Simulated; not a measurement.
Method: DFT PBE, scalar-relativistic, plane waves, PAW. All cells share a 420 eV cutoff and Γ-centred k meshes spaced about 0.3 Å⁻¹ or finer (0.25 for metals, 2π included). Collinear spin where magnetic atoms keep a moment.

All energies are static (0 K, no zero-point motion).

Two relaxed structures of TiSb2N3:

A. (no moments)

Space group Pmm2 (No. 25). a = 4.073 Å, b = 7.826 Å, c = 3.103 Å, α = 90.00°, β = 90.00°, γ = 90.00°
| atom | site | symmetry | x | y | z |
| --- | --- | --- | --- | --- | --- |
| Ti | 1d | mm2 | 0.5000 | 0.5000 | 0.8190 |
| Sb | 2g | m.. | 0.0000 | 0.7886 | 0.3069 |
| N | 2h | m.. | 0.5000 | 0.3259 | 0.3649 |
| N | 1a | mm2 | 0.0000 | 0.0000 | 0.7645 |

B. (ferromagnetic moments up to 0.5 μB)

Space group P-4m2 (No. 115). a = 3.108 Å, b = 3.108 Å, c = 9.323 Å, α = 90.00°, β = 90.00°, γ = 90.00°
```json
{"atom": "Ti", "site": "1b", "symmetry": "-4m2", "x": "0.5000", "y": "0.5000", "z": "0.0000"}
{"atom": "Sb", "site": "2g", "symmetry": "2mm.", "x": "0.5000", "y": "0.0000", "z": "0.6506"}
{"atom": "N", "site": "2g", "symmetry": "2mm.", "x": "0.5000", "y": "0.0000", "z": "0.4144"}
{"atom": "N", "site": "1a", "symmetry": "-4m2", "x": "0.0000", "y": "0.0000", "z": "0.0000"}
```

**Question.** Which is lower in energy, and by how much?

**Answer.** B is lower, by 21 meV/atom. A has space group Pmm2 (No. 25), 16.5 Å³/atom and no gap on its mesh; B has space group P-4m2 (No. 115), 15.0 Å³/atom and no gap. Counting N atoms around Sb and Ti (those within 1.25 times the shortest such distance or 1.15 times the sum of covalent radii; a plus sign parts nearer from farther groups), A has Ti 2+2, Sb 4 and B has Ti 4, Sb 5. Their magnetic states differ too, which can make part of the margin. The denser one is the lower, and pressure would at first widen the difference. Even the lower one lies +0.29 eV/atom against the reference forms of the elements (uncorrected), so neither is stable at this level. Both come from trial cells of a structure search, whose lowest cell (R-3m, 14.4 Å³/atom) lies 83 meV/atom below the lower of the two.

For metals, differences of a few meV/atom aren't resolved. Spin–orbit coupling, which can matter for Sb, is left out. Another magnetic order may lie lower. Cells relaxed within their symmetry can be saddle points. Some candidate types were left out of the draw beforehand, so a known form may be missing.

Cost: 3 of the runs behind this (PBE cell relaxation; inputs of 6 atoms) needed 50 s to 9.2 min of wall time each, on one thread of Arm Neoverse V1. Launch command: `dft run input.yaml --threads 1 --pin off --max-ram 2560MiB --backend cpu --events-out ev --progress --plain --runs-dir out`. The hosts were shared, so the times are rough. The program was a development build.
